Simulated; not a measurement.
# Si2Ni (Fm-3m): modes against biaxial strain in the (111) plane

Aim: how do the optical modes of Si2Ni (Fm-3m) shift and split under this strain?

Main program and level: unnamed code; DFT PBEsol, scalar-relativistic, plane waves, PAW; PAW set soft_1.

### Step 1. Starting point

The structure is cubic, space group Fm-3m (No. 225). The conventional cell has a = 5.406 Å, b = 5.406 Å, c = 5.406 Å, α = 90.00°, β = 90.00°, γ = 90.00°. Nearest to Si lie 4 Ni at 2.34 Å. Ni has 8 Si at 2.34 Å nearest. Farther neighbours are not listed.

### Step 2. Bringing the structure to rest

Harmonic phonons are second derivatives at a point where the forces vanish, and they are wanted at zero stress, so atoms and cell are relaxed first.

input.yaml reads:

```yaml
crystal:
  lattice:
    - [0.0, 2.703, 2.703]
    - [2.703, 0.0, 2.703]
    - [2.703, 2.703, 0.0]
  atoms:
    - { symbol: Si, position: [0.25, 0.25, 0.25] }
    - { symbol: Si, position: [0.75, 0.75, 0.75] }
    - { symbol: Ni, position: [0.0, 0.0, 0.0] }
kpoints:
  mp_grid: { grid: [14, 14, 14] }
hamiltonian:
  xc: pbesol
  pseudopotentials: { kind: paw, paw: { folder: soft_1 }, xc_functional: pbe }
scf:
  occupations: { method: gaussian, width: 0.1 }
output:
  forces: true
  stress: true
  eigenvalues: true
relax:
  adjacent_minimum: "off"
  f_tol: 0.005
  max_steps: 80
  cell: { stress_tol: 0.05 }
```

The run is started by

```console
$ dft run input.yaml --threads 4 --pin off --max-ram 10240MiB --backend cpu --events-out ev --progress --plain --runs-dir out
```

Numbers of over 12 decimals in the logs are rounded to 6 here.

The program printed:

```text
Engine: dft, x86_64-unknown-linux-gnu
Pseudopotentials: kind: paw
Pseudopotential: Si, paw, valence charge 4, recommended cutoff 420 eV (normal), soft_1/Si.paw
Pseudopotential: Ni, paw, valence charge 18, recommended cutoff 420 eV (normal), soft_1/Ni.paw
Functional definition: PBEsol
  exchange = pbesol_x
  correlation = pbesol_c
Crystal: 3 atoms, lattice volume = 39.497 Å³
Basis set: ecut = 420 eV, 749 PW (Γ), exchange–correlation on 54×54×54 points (8 copies of the dense FFT grid, shifted against one another)
Bands: 17, of which v1, the nominal top of the filled ones, is band 13 counted from 1 (12 counted from 0)
Symmetry: 48 space group operations
Space group: Fm-3m (ITA 225), of the structure as read, at distance tolerance 3.4e-5 Å
k-points: 104 of 2744
Non-local potential: Si, projectors of the file, l = 0: 2, l = 1: 2, l = 2: 1
Non-local potential: Ni, projectors of the file, l = 0: 3, l = 1: 2, l = 2: 3, l = 3: 1
PAW form: soft (Blöchl's): semilocal exchange-correlation on the pseudo side does not see the compensation charge
PAW frozen core: Si, regenerated for the run's functional, and the local potential with it (the file was generated under x = pbe(κ = 0.804, μ = 0.219515), c = pbe(β = 0.066725))
PAW frozen core: Ni, regenerated for the run's functional, and the local potential with it (the file was generated under x = pbe(κ = 0.804, μ = 0.219515), c = pbe(β = 0.066725))
PAW one-centre angular grid: Si, 110 points (default); XC on 64 Gauss nodes
PAW one-centre angular grid: Ni, 590 points (default); XC on 64 Gauss nodes
Initial density: superposition of atomic densities (chi_scale 0.1, normalization cell, long waves kept (reshape's long-wave potential 0.00 eV rms))
Initial wavefunctions: pseudopotential atomic-orbital guess
Functional: x = pbesol(κ = 0.804, μ = 0.123457), c = pbesol(β = 0.046)
SCF iter   1: F=—  HF=-7050.199426 eV  |F-HF|=—  |Δ(HF+E_count)|=         —  Δρ=8.58e-2  dr2=3.85e0  ethr=3.10e-3  ⟨swp⟩=5.5  Hψ=9162  notcnv=0
preconditioner: auto → Kerker (q_TF=auto, 2.545 Å⁻¹)  [metal: Δε(μ)=0.016 eV  Ē_g=8.842 eV  σ=0.100 eV  W_gap=0.09  n_scr=14 (ndim 8)  ℏωp=25.1 eV  f_vac=0.000  D(μ)=0.64/eV (n_scr^D=0)]
SCF iter   2: F=—  HF=-7049.673632 eV  |F-HF|=—  |Δ(HF+E_count)|=   5.26e-1  Δρ=3.86e-2  dr2=1.06e0  ethr=3.10e-3  ⟨swp⟩=2.5  Hψ=3295  notcnv=0  defer=10
SCF iter   3: F=—  HF=-7049.364266 eV  |F-HF|=—  |Δ(HF+E_count)|=   3.09e-1  Δρ=2.32e-2  dr2=2.34e-1  ethr=3.10e-3  ⟨swp⟩=2.8  Hψ=3387  notcnv=0  defer=10
SCF iter   4: F=—  HF=-7049.327852 eV  |F-HF|=—  |Δ(HF+E_count)|=   3.64e-2  Δρ=1.00e-2  dr2=2.95e-2  ethr=8.99e-4  ⟨swp⟩=2.1  Hψ=2966  notcnv=0  defer=10
SCF iter   5: F=—  HF=-7049.327297 eV  |F-HF|=—  |Δ(HF+E_count)|=   5.56e-4  Δρ=4.93e-3  dr2=8.58e-3  ethr=1.14e-4  ⟨swp⟩=2.3  Hψ=2402  notcnv=0  defer=9
SCF iter   6: F=—  HF=-7049.326824 eV  |F-HF|=—  |Δ(HF+E_count)|=   4.73e-4  Δρ=2.41e-3  dr2=2.20e-3  ethr=3.30e-5  ⟨swp⟩=1.0  Hψ=1759  notcnv=0  defer=9
SCF iter   7: F=—  HF=-7049.326610 eV  |F-HF|=—  |Δ(HF+E_count)|=   2.13e-4  Δρ=3.92e-4  dr2=6.35e-5  ethr=8.47e-6  ⟨swp⟩=1.1  Hψ=1784  notcnv=0  defer=9
SCF iter   8: F=—  HF=-7049.326607 eV  |F-HF|=—  |Δ(HF+E_count)|=   3.76e-6  Δρ=3.05e-5  dr2=4.43e-7  ethr=2.44e-7  ⟨swp⟩=2.4  Hψ=2549  notcnv=0  defer=9
SCF iter   9: F=-7049.326607 eV  HF=-7049.326607 eV  |F-HF|=1.52e-8  |Δ(HF+E_count)|=   6.85e-8  Δρ=7.88e-6  dr2=2.24e-8  ethr=3.85e-10  ⟨swp⟩=6.2  Hψ=8427  notcnv=0
SCF 1 converged in 9 iterations: F = -7049.326607 eV  dr2 = 2.24e-8
  greatest PAW one-centre occupation: 1.000 electrons in one spin orbital (limit 2), on the Ni atom at site 2 (counted from 0), in its partial waves of l = 1
relax step   1: F+E_penalty+E_count = -7049.32660673 eV  Δ(F+E_penalty+E_count) = +0.000e0 eV  max|allowed force component| = 2.776e-17 eV/Å  Δτ_max = 0.0000 Å  P = -1.280 GPa  Ω = 39.497 Å³  (9 SCF iters, dr2 threshold 1.00e-7 eV, accepted)
Crystal: 3 atoms, lattice volume = 39.320 Å³
Initial density: handed on by an earlier stage of this run
Initial wavefunctions: those handed on with the density
iter 1 solved again at ethr=8.20e-7 eV; its pass at ethr=3.10e-3 eV (dr2=2.13e-4 eV) is discarded
SCF iter   1: F=—  HF=-7049.327713 eV  |F-HF|=—  |Δ(HF+E_count)|=         —  Δρ=8.90e-4  dr2=1.91e-4  ethr=8.20e-7  ⟨swp⟩=2.1  Hψ=9513  notcnv=0
preconditioner: auto → Kerker (q_TF=auto, 2.547 Å⁻¹)  [metal: Δε(μ)=0.069 eV  Ē_g=8.274 eV  σ=0.100 eV  W_gap=0.35  n_scr=14 (ndim 8)  ℏωp=25.1 eV  f_vac=0.000  D(μ)=0.91/eV (n_scr^D=8)]
SCF iter   2: F=—  HF=-7049.327682 eV  |F-HF|=—  |Δ(HF+E_count)|=   3.10e-5  Δρ=2.43e-4  dr2=2.23e-5  ethr=7.34e-7  ⟨swp⟩=1.2  Hψ=1882  notcnv=0
SCF iter   3: F=—  HF=-7049.327678 eV  |F-HF|=—  |Δ(HF+E_count)|=   4.25e-6  Δρ=1.04e-4  dr2=6.40e-6  ethr=8.58e-8  ⟨swp⟩=1.2  Hψ=1902  notcnv=0
SCF iter   4: F=—  HF=-7049.327677 eV  |F-HF|=—  |Δ(HF+E_count)|=   9.19e-7  Δρ=6.45e-5  dr2=1.77e-6  ethr=2.46e-8  ⟨swp⟩=2.3  Hψ=2784  notcnv=0
iter 5 did not close the SCF: its close was put off for the readings that it lacked (scf_convergence_deferred on its scf_iter line)
SCF iter   5: F=-7049.327677 eV  HF=-7049.327677 eV  |F-HF|=4.55e-9  |Δ(HF+E_count)|=   4.01e-8  Δρ=1.81e-5  dr2=9.10e-8  ethr=6.82e-9  ⟨swp⟩=2.3  Hψ=2548  notcnv=0
SCF iter   6: F=-7049.327677 eV  HF=-7049.327677 eV  |F-HF|=7.97e-10  |Δ(HF+E_count)|=   1.50e-8  Δρ=3.22e-6  dr2=4.75e-9  ethr=3.50e-10  ⟨swp⟩=3.0  Hψ=5832  notcnv=0
SCF 2 converged in 6 iterations: F = -7049.327677 eV  dr2 = 4.75e-9
relax step   2: F+E_penalty+E_count = -7049.32767664 eV  Δ(F+E_penalty+E_count) = -1.070e-3 eV  max|allowed force component| = 9.059e-17 eV/Å  Δτ_max = 0.0000 Å  P = -0.584 GPa  Ω = 39.320 Å³  energy of the carried Pulay correction = +3.606e-5 eV  (6 SCF iters, dr2 threshold 3.00e-7 eV, accepted)
Crystal: 3 atoms, lattice volume = 39.172 Å³
iter 1 solved again at ethr=5.94e-7 eV; its pass at ethr=3.10e-3 eV (dr2=1.54e-4 eV) is discarded
SCF iter   1: F=—  HF=-7049.328001 eV  |F-HF|=—  |Δ(HF+E_count)|=         —  Δρ=7.58e-4  dr2=1.38e-4  ethr=5.94e-7  ⟨swp⟩=2.1  Hψ=9406  notcnv=0
preconditioner: auto → Kerker (q_TF=auto, 2.548 Å⁻¹)  [metal: Δε(μ)=0.059 eV  Ē_g=8.301 eV  σ=0.100 eV  W_gap=0.30  n_scr=14 (ndim 8)  ℏωp=25.2 eV  f_vac=0.000  D(μ)=0.91/eV (n_scr^D=8)]
SCF iter   2: F=—  HF=-7049.327977 eV  |F-HF|=—  |Δ(HF+E_count)|=   2.44e-5  Δρ=2.05e-4  dr2=1.58e-5  ethr=5.32e-7  ⟨swp⟩=1.2  Hψ=1876  notcnv=0
SCF iter   3: F=—  HF=-7049.327974 eV  |F-HF|=—  |Δ(HF+E_count)|=   2.89e-6  Δρ=8.80e-5  dr2=4.53e-6  ethr=6.09e-8  ⟨swp⟩=1.2  Hψ=1929  notcnv=0
SCF iter   4: F=—  HF=-7049.327973 eV  |F-HF|=—  |Δ(HF+E_count)|=   6.01e-7  Δρ=5.41e-5  dr2=1.26e-6  ethr=1.74e-8  ⟨swp⟩=2.3  Hψ=2790  notcnv=0
iter 5 did not close the SCF: its close was put off for the readings that it lacked (scf_convergence_deferred on its scf_iter line)
SCF iter   5: F=-7049.327973 eV  HF=-7049.327973 eV  |F-HF|=2.09e-9  |Δ(HF+E_count)|=   2.62e-8  Δρ=1.52e-5  dr2=6.30e-8  ethr=4.83e-9  ⟨swp⟩=2.3  Hψ=2573  notcnv=0
SCF iter   6: F=-7049.327973 eV  HF=-7049.327973 eV  |F-HF|=4.74e-10  |Δ(HF+E_count)|=   1.08e-8  Δρ=2.60e-6  dr2=3.21e-9  ethr=2.42e-10  ⟨swp⟩=2.4  Hψ=5371  notcnv=0
SCF 3 converged in 6 iterations: F = -7049.327973 eV  dr2 = 3.21e-9
relax step   3: F+E_penalty+E_count = -7049.32797342 eV  Δ(F+E_penalty+E_count) = -2.968e-4 eV  max|allowed force component| = 1.141e-16 eV/Å  Δτ_max = 0.0000 Å  P = +0.009 GPa  Ω = 39.172 Å³  energy of the carried Pulay correction = +6.624e-5 eV  (6 SCF iters, dr2 threshold 3.00e-7 eV, accepted)
Initial wavefunctions: pseudopotential atomic-orbital guess (no wavefunctions were taken with the density)
iter 1 solved again at ethr=5.64e-7 eV; its pass at ethr=3.10e-3 eV (dr2=1.47e-4 eV) is discarded
SCF iter   1: F=—  HF=-7049.327901 eV  |F-HF|=—  |Δ(HF+E_count)|=         —  Δρ=6.70e-6  dr2=4.62e-9  ethr=5.64e-7  ⟨swp⟩=2.9  Hψ=13879  notcnv=0
eigensolver tolerance schedule: the retry pair's looser diagonalisation over-reported the residual by 31693.86 of it (diagonalisation noise at an unbounded share of the residual, at the tolerance the schedule requests for it); recorded, not acted on — ethr = c·dr2/N_el stays at c = 1.0e-1
preconditioner: auto → Kerker (q_TF=auto, 2.548 Å⁻¹)  [metal: Δε(μ)=0.062 eV  Ē_g=8.302 eV  σ=0.100 eV  W_gap=0.32  n_scr=14 (ndim 8)  ℏωp=25.2 eV  f_vac=0.000  D(μ)=0.90/eV (n_scr^D=8)]
SCF iter   2: F=—  HF=-7049.327908 eV  |F-HF|=—  |Δ(HF+E_count)|=   7.36e-6  Δρ=4.68e-6  dr2=5.45e-9  ethr=1.78e-11  ⟨swp⟩=3.1  Hψ=4135  notcnv=0
SCF iter   3: F=—  HF=-7049.327908 eV  |F-HF|=—  |Δ(HF+E_count)|=   1.15e-9  Δρ=1.73e-6  dr2=1.02e-9  ethr=1.78e-11  ⟨swp⟩=1.0  Hψ=1768  notcnv=0
SCF iter   4: F=—  HF=-7049.327908 eV  |F-HF|=—  |Δ(HF+E_count)|=  3.48e-10  Δρ=6.02e-7  dr2=1.54e-10  ethr=3.91e-12  ⟨swp⟩=2.4  Hψ=2632  notcnv=0
iter 5 did not close the SCF: its close was put off for the readings that it lacked (scf_convergence_deferred on its scf_iter line)
SCF iter   5: F=-7049.327908 eV  HF=-7049.327908 eV  |F-HF|=1.18e-11  |Δ(HF+E_count)|=  2.64e-11  Δρ=1.67e-7  dr2=1.40e-11  ethr=1.00e-12  ⟨swp⟩=1.0  Hψ=1770  notcnv=0
SCF iter   6: F=-7049.327908 eV  HF=-7049.327908 eV  |F-HF|=1.82e-12  |Δ(HF+E_count)|=  1.82e-12  Δρ=8.44e-8  dr2=3.02e-12  ethr=1.00e-12  ⟨swp⟩=4.1  Hψ=7668  notcnv=0
SCF 4 converged in 6 iterations: F = -7049.327908 eV  dr2 = 3.02e-12
relax step   4: F+E_penalty+E_count = -7049.32790828 eV  Δ(F+E_penalty+E_count) = +6.514e-5 eV  max|allowed force component| = 5.860e-17 eV/Å  Δτ_max = 0.0000 Å  P = +0.009 GPa  Ω = 39.172 Å³  stress off target by 8.79e-3 GPa  SCF on the basis re-selected at this cell (its energy is not comparable with the rows above)  (6 SCF iters)
basis re-selected at this cell: Δ(F+E_penalty+E_count) = +6.514e-5 eV, ΔP = +0.000 GPa vs the last step (what re-selecting the basis moved, of the pressure what is left beyond the Pulay correction that the steps carried, after the strain that the cell walked since its last selection, with what the two solves' SCF thresholds leave and, on support functions, any second-order correction that the steps lacked; it is no m [...]
SCF converged after 6 iterations
Free energy (F): -7049.327908 eV
Harris-Foulkes:  -7049.327908 eV  (|F-HF|=1.82e-12)
Internal energy: -7049.323387 eV  (E = F + TS)
E sigma→0 (E₀):  -7049.325648 eV
Entropy (-TS):   -0.004521 eV (-1.507 meV/atom)
Fermi energy:    13.308491 eV
--- Per-component energies (eV) ---
  E_band       = -344.493053
  E_kinetic    = 430.028285
  E_local      = -4195.976023  (includes V_loc(G=0)·N_el)
  E_nonlocal   = -75.331333
  E_hartree    = 2169.342179
  E_xc         = -228.537636
  E_vxc        = -247.083201  (∫ρ·V_xc dr)
  E_paw        = -2614.284414  (= ΣΔE_a)
  E_vpaw       = -594.815933  (= ΣTr[D̂ρ^β])
  E_aug_tail   = 0.000930  (compensation charges beyond the density's cutoff)
  E_ewald      = -2534.825787
  E_core_change = 0.260411  (= ΣΔE_core)
  E_smearing   = -0.004521  (= −TS)
  E_closure    = -0.000000  (closes the sum)
  Σ components = -7049.327908   (vs F -7049.327908, Δ=0.00e0)
--- Forces (eV/Å), atoms counted from 1 ---
  atom   1  Si    -0.00000000    -0.00000000    -0.00000000
  atom   2  Si     0.00000000     0.00000000    -0.00000000
  atom   3  Ni     0.00000000    -0.00000000     0.00000000
  max |Σ_I F_I| component: 3.01e-17 eV/Å
--- Stress (GPa, compression-positive) ---
        0.008794      -0.000000      -0.000000
       -0.000000       0.008794      -0.000000
       -0.000000      -0.000000       0.008794
  P = ⅓ Tr σ = 0.0088 GPa (0.088 kbar)
--- Band table (eV; the first three rows and the last of 104) ---
  k-point 0: bands = [... 9 lower, 9.6981, 13.0308, 14.9962, 14.9962, 14.9962, 15.4652, 15.4652, 15.4652]
  k-point 1: bands = [... 9 lower, 9.6831, 12.9246, 14.0970, 14.5477, 14.5477, 15.9287, 15.9287, 16.5444]
  k-point 2: bands = [... 9 lower, 9.6473, 12.1500, 13.9095, 13.9630, 13.9630, 16.2572, 16.2572, 17.3195]
  k-point 103: bands = [... 9 lower, 9.5218, 9.5989, 10.0393, 10.7780, 14.8311, 16.2453, 17.2375, 19.1423]
--- Relaxed structure (3 steps of the walk, 3 accepted, 1 SCFs on fresh bases) ---
  F+E_penalty+E_count = -7049.32790828 eV   max|allowed force component| = 5.860e-17 eV/Å   (the final SCF, on the basis selected at the relaxed cell)
  cell:  # Å, volume = 39.1721 Å³
    - [0, 2.695560, 2.695560]
    - [2.695560, 0, 2.695560]
    - [2.695560, 2.695560, 0]
  atoms:
    - { symbol: Si, position: [0.25, 0.25, 0.25] }
    - { symbol: Si, position: [0.75, 0.75, 0.75] }
    - { symbol: Ni, position: [0, 0, 0] }
```

The job ended after 40 s (4 threads of Intel Xeon at 2.50GHz (Skylake/Cascade Lake), shared host; peak memory 0.41 GiB).

This run has no spin polarisation, although Ni can carry a moment.

Relaxation path:

```csv
step,energy less that of the first step (eV),largest force component (eV/Å),pressure (GPa),volume (Å³)
1,0.0000,0.0000,-1.28,39.50
2,-0.0011,0.0000,-0.58,39.32
3,-0.0014,0.0000,0.01,39.17
4*,-0.0013,0.0000,0.01,39.17
```

Relaxation steps marked * repeat the geometry before them on a plane-wave basis chosen anew for their cell, so energy and pressure can jump there.

Forces are held to the 48 operations that the run works with; a distortion that breaks them can't arise in this run.

```csv
"conventional cell, symmetrised",before,after,change
a (Å),5.406,5.391,-0.3 %
b (Å),5.406,5.391,-0.3 %
c (Å),5.406,5.391,-0.3 %
volume (Å³/atom),13.17,13.06,-0.8 %
```

Final coordinates:

```xyz
3
Lattice="0.0000 2.6956 2.6956 2.6956 0.0000 2.6956 2.6956 2.6956 0.0000" Properties=species:S:1:pos:R:3 pbc="T T T"
Si    1.3478    1.3478    1.3478
Si    4.0433    4.0433    4.0433
Ni    0.0000    0.0000    0.0000
```

This step gave:

```
pressure          : 0.008794 GPa
volume per atom   : 13.06 Å³
gap on the k-mesh : 0 eV
```

In this step the volume went from 13.17 to 13.06 Å³/atom.

### Step 3. Tight relaxation

Phonons need small forces and stress, so the relaxation is finished with tight tolerances on 16×16×16 k points.

input.yaml, the sections that differ from step 2:

```yaml
crystal:
  lattice:
    - [0.0, 2.6955601789, 2.6955601789]
    - [2.6955601789, 0.0, 2.6955601789]
    - [2.6955601789, 2.6955601789, 0.0]
  atoms:
    - { symbol: Si, position: [0.25, 0.25, 0.25] }
    - { symbol: Si, position: [0.75, 0.75, 0.75] }
    - { symbol: Ni, position: [0.0, 0.0, 0.0] }
kpoints:
  mp_grid: { grid: [16, 16, 16] }
scf:
  occupations: { method: methfessel_paxton, width: 0.2 }
relax:
  adjacent_minimum: "off"
  f_tol: 0.001
  max_steps: 60
  cell: { stress_tol: 0.01 }
# hamiltonian, output: as in step 2
```

The program printed:

```text
[...]
Crystal: 3 atoms, lattice volume = 39.172 Å³
Basis set: ecut = 420 eV, 749 PW (Γ), exchange–correlation on 54×54×54 points (8 copies of the dense FFT grid, shifted against one another)
Bands: 17, of which v1, the nominal top of the filled ones, is band 13 counted from 1 (12 counted from 0)
Symmetry: 48 space group operations
[...]
k-points: 145 of 4096
[...]
k-point 144: bands = [... 9 lower, 9.4745, 9.6002, 10.0423, 10.8040, 15.5183, 15.5183, 17.8402, 18.4974]
--- Relaxed structure (3 steps of the walk, 3 accepted, 1 SCFs on fresh bases) ---
[...]
cell:  # Å, volume = 39.1387 Å³
    - [0, 2.694794, 2.694794]
    - [2.694794, 0, 2.694794]
    - [2.694794, 2.694794, 0]
  atoms:
    - { symbol: Si, position: [0.250000, 0.250000, 0.250000] }
    - { symbol: Si, position: [0.75, 0.75, 0.75] }
    - { symbol: Ni, position: [0, 0, 0] }
[key lines of the parts left out:]
SCF converged after 6 iterations
Free energy (F): -7049.325919 eV
Fermi energy:    13.274194 eV
P = ⅓ Tr σ = -0.0003 GPa (-0.003 kbar)
```

The job ended after 50 s (4 threads; peak memory 0.44 GiB).

Little changed from the start: no atom moved by 0.005 Å and no cell edge by 0.1 %.

Numbers from this step:

- pressure: -3.19e-4 GPa
- volume per atom: 13.05 Å³

The forces vanish by symmetry and the pressure is 0.000 GPa, within the tolerances set. The cell now holds 13.05 Å³/atom.

(Part 1 of 3 ends here.)

[Logs are printed without paths, hosts, clocks, repeated set-up lines and the standing remarks that a program may print on its own settings, such as how far it seeks lower states.]

[Hosts, paths, dates, database ids (printed as entryN), source tags and the programs' standing remarks are cut or masked in the printed files.]
